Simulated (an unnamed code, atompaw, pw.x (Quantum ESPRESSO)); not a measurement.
## Equation-of-state test of one PAW (atompaw) potential (Hf)

```
Element                 : hafnium (Hf)
Generator               : atompaw 4.2.0.5
Type                    : PAW
Functional              : PBE
Relativity              : scalar-relativistic
Frozen core             : [Kr] 4d10 4f14
Valence charge          : 12
Reference configuration : 5s2 5p6 5d2 6s2 6p0
Partial waves           : 5s (bound): rc 1.35 bohr; 6s (bound): rc 2.65 bohr; 5p (bound): rc 2.20 bohr; 6p (bound, empty): rc 2.65 bohr; 5d (bound): rc 2.65 bohr; 5d channel at 2.25 Ry: rc 2.65 bohr
Local potential         : bessel scheme, radius 1.85 bohr
Core correction         : smooth core density matched at 1.80 bohr
Augmentation charge     : sinc compensation charge, radius 2.35 bohr; PAW radius 2.65 bohr; waves and projectors: custom polynom2 7 10 vanderbiltortho
```

Atomic tests: cutoffs needed: 25 Ry and 55 Ry (the cutoffs (Ry, on a coarse ladder) from which the occupation-weighted sum of valence levels, in a spherical-Bessel basis at the reference potential, stays within 10 and 1 mRy of its value at 400 Ry); ghost test: no extra level below or beside the all-electron valence levels (s, p, d, f tested) (spherical-Bessel basis up to 400 Ry, 20 bohr box); lowest eigenvalue of the overlap operator: 0.38 (s channel).

Crystal test: fcc Hf in pw.x 7.5, no spin, 13³ k-points, Fermi–Dirac smearing 0.01 Ry, cutoffs 70/700 Ry. The reference is all-electron LAPW (unnamed code) with the same functional, mesh and smearing; V0 and B0 come from Birch–Murnaghan fits to the pressures at five volumes. Errors are pseudo minus all-electron; Δ is the rms difference of the E(V) curves that follow from these fits, minima aligned, over ±6 % about the mean V0. Mesh and smearing are coarse, so the numbers serve the comparison and aren't converged zero-temperature values; the lattice is a test structure that the element need not adopt.

All-electron: a0 = 4.490 Å (V0 = 22.63 Å³/atom), B0 = 101.6 GPa.

How far does the potential miss the all-electron equation of state?

mean pressure error (GPa): +0.26; a0 (Å): 4.494; a0 error (%): +0.09; B0 error (%): -0.1; Δ (meV/atom): 1.3.

```json
{"V (Å³/atom)": "21.547", "P all-electron (GPa)": "5.40", "P pseudo (GPa)": "5.69"}
{"V (Å³/atom)": "22.114", "P all-electron (GPa)": "2.43", "P pseudo (GPa)": "2.71"}
{"V (Å³/atom)": "22.681", "P all-electron (GPa)": "-0.23", "P pseudo (GPa)": "0.05"}
{"V (Å³/atom)": "23.248", "P all-electron (GPa)": "-2.62", "P pseudo (GPa)": "-2.37"}
{"V (Å³/atom)": "23.815", "P all-electron (GPa)": "-4.76", "P pseudo (GPa)": "-4.55"}
```

At the middle volume, how do free energy and pressure move when the wave cutoff is lowered (ecutrho held at 700 Ry)?

```
cutoff (Ry)  shift of F (meV/atom)  shift of P (GPa)
         32                  +29.9             -0.12
         42                  +15.6             -0.19
         56                   +4.1             -0.10
```

The run at the middle volume (84 k-points, 7 iterations) took about 23 s on one core of a shared host (AMD EPYC 7R43 64-Core Processor, 256 threads, 1004 GiB, load 40).
